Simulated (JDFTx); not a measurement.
Set up this calculation in JDFTx 1.7.0 (patched build), as the native input.

```
Task                                    : single point
Functional                              : PBE
Potentials or basis                     : PseudoDojo-SR-PBE-0.5-standard with smoothed tails
Cutoff                                  : 1143 eV
Density cutoff                          : 9143 eV
k mesh                                  : 10 × 10 × 5
Occupations                             : fermi-dirac, width 0.05 eV
Spin                                    : no spin polarisation
Local potential set to -Z/r beyond      : 6 bohr
Bands                                   : 20
Density cutoff over wavefunction cutoff : 8
Max SCF steps                           : 100
SCF threshold on the energy             : 1e-09 Ha
Solver of the electrons                 : scf
Further solve for the empty bands       : yes
```

The system is ZrAs.

```xyz
2
Lattice="3.1038 0.0000 0.0000 -1.5519 2.6880 0.0000 0.0000 0.0000 5.4011" Properties=species:S:1:pos:R:3 pbc="T T T"
Zr   -0.0396    0.0038    0.0090
As    0.0124    0.0582    2.6874
```

The cell was built by a generator and needn't be a form met in nature.

The cell isn't the ideal one: atoms moved at random, drawn with an rms of 0.05 Å.

The input as run:

ZrAs.in

```
lattice \
    5.8653319456    -2.9326659728     0.0000000000 \
    0.0000000000     5.0795271312     0.0000000000 \
    0.0000000000     0.0000000000    10.2065619772
coords-type Lattice
ion Zr    -0.0120360000     0.0014130000     0.0016680000 1
ion As     0.0148240000     0.0216590000     0.4975630000 1

ion-species pseudo/Zr.upf
ion-species pseudo/As.upf
elec-cutoff 42 336
elec-ex-corr gga-PBE
kpoint-folding 10 10 5
elec-smearing Fermi 0.0018374661
elec-n-bands 20
electronic-SCF nIterations 100 energyDiffThreshold 1e-09
electronic-minimize nIterations 30 energyDiffThreshold 1e-7
converge-empty-states yes
forces-output-coords Cartesian

dump-name run.$VAR
dump End Ecomponents EigStats BandEigs Kpoints Forces Stress
```

Potentials or basis: PseudoDojo-SR-PBE-0.5-standard with smoothed tails.

The run is started by

```sh
$ jdftx -c 1 -i ZrAs.in -o ZrAs.out
```

Results of the run:

The pressure is 0.1 GPa. The largest force is 0.229 eV/Å, the band gap on the k mesh is none (metal or under the smearing width) and the loewdin charges are Zr +0.19; As -0.10 e.

Run time: 12 min on 1 thread of Arm Neoverse V2, on a shared host, peak memory 0.92 GiB.
